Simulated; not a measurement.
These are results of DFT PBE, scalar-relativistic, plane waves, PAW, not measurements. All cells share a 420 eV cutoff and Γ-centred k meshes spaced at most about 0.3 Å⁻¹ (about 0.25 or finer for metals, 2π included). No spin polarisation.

Each guess is relaxed in cell and atoms at zero pressure, on a coarse mesh first where it starts far from rest and then on a converged one. The steps can't lower the symmetry of the start, but it can rise. Energies are static (0 K, no zero-point motion).

Two unrelaxed guesses for Cd3Te2S:

A.

```xyz
6
Lattice="4.4025 0.0000 0.0000 0.0000 4.4025 0.0000 0.0000 0.0000 7.3232" Properties=species:S:1:pos:R:3 pbc="T T T"
Cd    0.0000    0.0000    0.0000
Cd    2.2012    0.0000    4.9478
Cd    0.0000    2.2012    2.3754
Te    2.2012    0.0000    1.9563
Te    0.0000    2.2012    5.3669
S     2.2012    2.2012    0.0000
```

B.

```xyz
6
Lattice="6.4257 0.0000 0.0000 -3.2128 5.5648 0.0000 0.0000 0.0000 4.5545" Properties=species:S:1:pos:R:3 pbc="T T T"
Cd    3.2128    0.0000    2.2772
Cd   -1.6064    2.7824    2.2772
Cd    1.6064    2.7824    2.2772
Te    0.0000    3.7099    0.0000
Te    3.2129    1.8549    0.0000
S     0.0000    0.0000    0.0000
```

Task: Which guess leads to the lower structure, and by how much?

Result: A ends lower, by 0.43 eV/atom. A: P-4m2 at 23.7 Å³/atom → P-4m2 at 30.1 Å³/atom; B: P6/mmm at 27.1 Å³/atom → P6/mmm at 32.8 Å³/atom. Counting S or Te atoms around Cd (for each partner element, those within 1.25 times its shortest distance or 1.15 times the sum of covalent radii, where it is the nearest in units of that sum or under 1.3; a slash parts the counts of unlike sites), the end of A has Cd 4/5 and the end of B has Cd 4. End of A. Conventional cell: a = 3.967 Å, c = 11.460 Å. Around Cd on a site of symmetry -4m2 lie 4 S at 2.81 Å; Te has 5 Cd at 2.95–2.99 Å; around S lie 4 Cd at 2.81 Å; 1 more site not described. End of B. Conventional cell: a = 7.534 Å, c = 4.003 Å. Cd has 4 Te at 2.96 Å, 4 Cd at 3.77 Å, 2 Cd at 4.00 Å and 4 S at 4.27 Å; Te has 6 Cd at 2.96 Å, 2 Te at 4.00 Å, 3 S at 4.35 Å and 3 Te at 4.35 Å; S has 2 S at 4.00 Å, 12 Cd at 4.27 Å and 6 Te at 4.35 Å (long against the sum of covalent radii).

Ends held by symmetry can be saddle points. No dispersion correction is applied, so the spacing and binding between layers, chains or molecules are poorly described (P-4m2), and this can change margins and order among such cells. These runs have no spin–orbit coupling, which can matter for Te. S stands nearly free of neighbours here, and without spin polarisation the energy of such atoms comes out too high.
